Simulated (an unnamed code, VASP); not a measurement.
**AlGaAs2 in VASP and in the unnamed code**

File POSCAR:

```
AlGaAs2
1.0
    1.8584259008      1.0729626941      6.2356433193
   -1.8584259008      1.0729626941      6.2356433193
    0.0000000000     -2.1459253882      6.2356433193
Al Ga As
1 1 2
Direct
    1.0000000000      0.0000000000      0.0000000000
    0.5000000000      0.5000000000      0.5000000000
    0.2522549750      0.2522549750      0.2522549750
    0.7477450250      0.7477450250      0.7477450250
```

File INCAR.step1:

```
SYSTEM = AlGaAs2
PREC = Accurate
ENCUT = 520
ISMEAR = -1
SIGMA = 0.02
LREAL = .FALSE.
LASPH = .TRUE.
NELM = 100
NBANDS = 21
GGA = PE
ALGO = Normal
EDIFF = 1E-4
LWAVE = .TRUE.
LCHARG = .FALSE.
```

Contents of INCAR.step2:

```
SYSTEM = AlGaAs2
PREC = Accurate
ENCUT = 520
EDIFF = 1E-7
ISMEAR = -1
SIGMA = 0.02
LREAL = .FALSE.
LASPH = .TRUE.
NELM = 100
ALGO = Normal
ISIF = 2
LWAVE = .FALSE.
LCHARG = .FALSE.
METAGGA = R2SCAN
LMIXTAU = .TRUE.
NBANDS = 21
ISTART = 1
```

File KPOINTS:

```
Automatic mesh
0
G
  8 8 8
  0 0 0
```

Input for the unnamed code:

```yaml
crystal:
  lattice:
    - [1.8584259008, 1.0729626941, 6.2356433193]
    - [-1.8584259008, 1.0729626941, 6.2356433193]
    - [0.0, -2.1459253882, 6.2356433193]
  atoms:
    - { symbol: Al, position: [1.0, 0.0, 0.0] }
    - { symbol: Ga, position: [0.5, 0.5, 0.5] }
    - { symbol: As, position: [0.252254975, 0.252254975, 0.252254975] }
    - { symbol: As, position: [0.747745025, 0.747745025, 0.747745025] }
kpoints:
  mp_grid: { grid: [8, 8, 8] }
  band_path:
    path:
      - [0.0, 0.0, 0.0]
      - [0.5, 0.5, 0.5]
      - [0.8135947739, 0.1864052261, 0.5]
      - [0.5, -0.1864052261, 0.1864052261]
      - [0.5, 0.0, 0.0]
      - [0.3432026131, -0.3432026131, 0.0]
      - [0.6567973869, 0.0, 0.3432026131]
      - [0.5, 0.0, 0.5]
      - [0.375, -0.5, -0.5]
      - [0.5783986935, 0.0, 0.4216013065]
      - [0.3, 0.0, 0.3]
    npoints: 1
hamiltonian:
  xc: r2scan
scf:
  occupations: { method: fermi_dirac, width: 0.02 }
  n_extra_bands: 5
output:
  forces: true
  stress: true
  eigenvalues: true
```

Alike in both runs: task single point; functional r2SCAN; k mesh 8 × 8 × 8; occupations fermi-dirac, width 0.02 eV; no spin polarisation.

|  | VASP | unnamed code |
| --- | --- | --- |
| version | VASP 6.6.1 | unnamed code |
| potentials or method | VASP PAW PBE potentials, release 64 (Al, Ga_d, As) | plane waves, PAW |
| plane-wave cutoff (eV) | 520 | 500 |
| valence electrons in the cell | 26 | 46 |

|  | VASP | unnamed code | unnamed code less VASP |
| --- | --- | --- | --- |
| pressure (GPa) | 0.0 | 0.0 | -0.02 |
| rms of the force components (eV/Å) | 0.006 | 0.000 | -0.0055 |

Atom by atom the forces differ by 0.005 eV/Å (rms over components). With one functional, cell and mesh, what is left measures potentials, basis and numerics. The two sets of potentials don't hold the same shells in valence.

Caveats: the PAW data sets were made with another functional, which shifts forces and pressure a little (VASP).

How long it took:

- unnamed code: 9.2 s of wall time on 2 threads of an Arm Neoverse V2, started by `dft run input.yaml --threads 2 --pin off --max-ram 2211MiB --backend cpu --events-out ev --progress --plain --runs-dir out`.

Each time is that of a single run on a shared host, so it is rough. A run may also have computed things that aren't shown. The unnamed code was a development build.
